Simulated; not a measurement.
Relaxed sheet of Ti$_{2}$C (a trial structure of the M2X type):

```yaml
crystal:
  lattice:
    - [3.00645, 0.00000, 0.00000]
    - [-1.50323, 2.60366, 0.00000]
    - [0.00000, 0.00000, 30.00000]
  periodic: [true, true, false]
  atoms:
    - { symbol: Ti, position: [0.33333, 0.66667, 0.53859] }
    - { symbol: Ti, position: [0.66667, 0.33333, 0.46141] }
    - { symbol: C, position: [0.00000, 0.00000, 0.50000] }
```

Method: DFT PBE+D3(BJ), scalar-relativistic, plane waves, PAW. Plane waves to 420 eV, a k mesh through Γ of 18×18×1 on the computed 3-atom cell and Gaussian smearing (0.10 eV); no spin polarisation. No periodic images along c.

Atoms relax at each strain; stress is positive in compression. Unstrained: gap none (metal or semimetal), thickness 2.315 Å.

(1) Which strain in the plane gives ΔE (meV/cell) = 14.4, σxx (N/m) = 3.12, σyy (N/m) = 0.82?

## Answers

(1) Strain along x (y held) of -2 %. Stress that grows in proportion gives ΔE = ½σεA, with A = 7.83 Å² unstrained, so ε is about -1.9 %; positive stress means squeezing. The gap is then none (metal or semimetal).

Wall times with 3 atoms in the input, where recorded: PBE+D3(BJ) cell relaxation, 45 s on one thread of AMD EPYC 7R43 (Zen 3); PBE+D3(BJ) relaxation (3 runs), 95 s to 2.2 min each on one thread of Intel Xeon Platinum 8259CL (Skylake/Cascade Lake). This isn't a like-for-like benchmark. The hosts were shared with other jobs. The program was a development build.
